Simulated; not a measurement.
The guess for Hf₄N₂O was proposed by analogy with related compounds (I4/mmm, No. 139). Its size is a guess.

```cif
data_structure
_symmetry_space_group_name_H-M 'I4/mmm'
_symmetry_Int_Tables_number 139
_cell_length_a 4.6800
_cell_length_b 4.6800
_cell_length_c 9.4000
_cell_angle_alpha 90.000
_cell_angle_beta 90.000
_cell_angle_gamma 90.000
_cell_volume 205.88
loop_
_atom_site_label
_atom_site_type_symbol
_atom_site_symmetry_multiplicity
_atom_site_Wyckoff_symbol
_atom_site_fract_x
_atom_site_fract_y
_atom_site_fract_z
_atom_site_occupancy
Hf1 Hf 4 e 0.50000 0.50000 0.26000 1
Hf2 Hf 4 c 0.00000 0.50000 0.00000 1
N1 N 4 d 0.50000 0.00000 0.25000 1
O1 O 2 a 0.00000 0.00000 0.00000 1
```

Method: DFT PBE, scalar-relativistic, plane waves, PAW. Cutoff 420 eV, Gaussian smearing, Γ-centred meshes. Cell and atoms relax first on a coarse mesh, the cell is then made exact in the group found at 0.06 to 0.08 Å, and last on a converged mesh; the steps can't lower the symmetry of their start. No spin polarisation.

A guess keeps its type if space group and coordination stay and the shape of the cell changes little (axis ratios within about 15 %, angles within 6°); the volume may change.

Problem. Does it keep its structure type, or change into something else?

Solution. It keeps its type. The symmetry stays I4/mmm (No. 139). The volume per atom shrinks by 9.1 %, from 14.7 to 13.4 Å³. The shortest distance goes from 2.26 Å (Hf–O) to 2.24 Å (Hf–N). The ratio c/a of the conventional cell changes by a factor of 0.97. Counting neighbours within 15 % of an atom's shortest distance, the start has Hf 4/5, N 6, O 6 and the end Hf 4/5, N 6, O 6.

The last run used a 10×10×10 mesh for its 7-atom cell and Gaussian smearing of 0.10 eV. Spin–orbit coupling, which can matter for Hf, is left out. A structure relaxed within its symmetry needn't be a true minimum. Another cell of the same search, in P-3m1, lies 21 meV/atom lower, so this cell isn't the stable form at this level.

In counts of neighbours, a slash parts the counts of unlike sites.

Time and hardware: 3 of the runs behind this (PBE cell relaxation; inputs of 7 atoms) needed 62 s to 4.5 min of wall time each, on one thread of Arm Neoverse V1. Launch command: `dft run input.yaml --threads 1 --pin off --max-ram 2560MiB --backend cpu --events-out ev --progress --plain --runs-dir out`. The hosts were shared with other jobs. The program was a development build.
